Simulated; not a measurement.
Level of theory: DFT PBE, scalar-relativistic, plane waves, PAW. All cells share a 420 eV cutoff and Γ-centred k meshes spaced about 0.3 Å⁻¹ or finer (0.25 for metals, 2π included). No spin polarisation.

All energies are static (0 K, no zero-point motion).

Compare these two cells of Ga2Ge2Se3, each relaxed at this level.

A.

```xyz
7
Lattice="3.9215 0.0000 0.0000 -1.9607 3.3961 0.0000 0.0000 0.0000 13.6855" Properties=species:S:1:pos:R:3 pbc="T T T"
Ga    0.0000    2.2641    5.4780
Ga    0.0000    0.0000    1.5440
Ge    0.0000    0.0000   10.0707
Ge    0.0000    2.2641   10.8388
Se    1.9607    1.1320    6.5789
Se    0.0000    2.2641    3.1002
Se    1.9607    1.1320    0.2982
```

B.

```xyz
7
Lattice="7.1873 -1.9656 0.0000 7.1873 1.9656 0.0000 -0.7451 0.0000 5.9066" Properties=species:S:1:pos:R:3 pbc="T T T"
Ga    8.4096    0.0000    1.8617
Ga    5.2198    0.0000    4.0449
Ge    1.2304    0.0000    5.4570
Ge   12.3990    0.0000    0.4496
Se    3.8737    0.0000    1.5348
Se    9.7557    0.0000    4.3718
Se   -0.3726    0.0000    2.9533
```

Task: Which is lower in energy, and by how much?

Result: A is lower, by 24 meV/atom. A has space group P3m1 (No. 156), 26.0 Å³/atom and no gap on its mesh; B has space group C2/m (No. 12), 23.8 Å³/atom and no gap. Counting Ge or Se atoms around Ga (for each partner element, those within 1.25 times its shortest distance or 1.15 times the sum of covalent radii, where it is the nearest in units of that sum or under 1.3; a slash parts the counts of unlike sites), A has Ga 4/6 and B has Ga 7. A holds Ge–Ge nets (shortest 2.39 Å); in B the shortest Ge–Ge distance is 3.89 Å. Both come from trial cells of a structure search.

For metals, differences of a few meV/atom aren't resolved. No dispersion correction is applied, so the spacing and binding between layers, chains or molecules are poorly described (P3m1), and this can change margins and order among such cells. The zero gap of P3m1 may come from the functional, which often closes small gaps, or the cell may be a true semimetal. With atoms moved at random, A came back. B had no clear such test and can be a saddle point.

Wall time of the runs, where recorded: PBE cell relaxation (2 runs, 7 atoms), 9.7 to 15 min each on one thread; PBE phonon run, 57 min on 3 threads. They ran on Intel Xeon at 2.7 GHz. Launch command of the longest: `dft run input.yaml --threads 3 --pin off --max-ram 7680MiB --backend cpu --events-out ev --progress --plain --runs-dir out`. The times give a sense of scale, and aren't a controlled comparison. The hosts were shared with other jobs. The program was a development build.
